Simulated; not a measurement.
## Turning moments in Fe

System: Fe, an unrelaxed test cell, picked because its SCF is hard; the cell holds 4 atoms.

```
Fe
1.0
     3.65429    0.00000    0.00000
     0.00000    3.65429    0.00000
     0.00000    0.00000    3.65429
Fe
4
Direct
  0.00000 0.00000 0.00000
  0.00000 0.50000 0.50000
  0.50000 0.00000 0.50000
  0.50000 0.50000 0.00000
```

Numbers behind element symbols give the atom's place in this list.

Level of theory: DFT, LDA, norm-conserving potentials, plane waves, scalar-relativistic in a development build ahead of 0.2.0.

```json
{
 "Plane-wave cutoff": "1225 eV",
 "k-point mesh": "3×3×3 (Γ-centred)",
 "Occupations": "Fermi–Dirac smearing, 0.1 eV"
}
```

The mesh is coarse, so energy differences (and at times their sign) aren't converged.

Spins are non-collinear; moments are vectors (x, y, z) in μB. Without spin–orbit coupling a common rotation of all moments costs nothing, so only their relative directions matter.

Default search: extra SCF cycles where an unstable direction or a doubtful shell filling shows. With a search on, the program may also reshape the start on open shells.

Only this run was made, so its end need not be the lowest state of the cell.

**Question.** Start Fe1 (0.54, 0.11, 0.58), Fe2 (-0.55, -0.47, 0.83), Fe3 (-1.86, 0.01, 0.40), Fe4 (-0.09, 0.96, -0.28); default search for lower states. What happens?

**Answer.** Not converged after 100 iterations. The residual first falls (from 1.6e+00 eV) and then wanders between 8e-04 and 1e-02 eV without settling.

Timing: the LDA single point behind this (4 atoms in its input) lasted 5.4 min of wall time on 2 threads (processor not recorded).
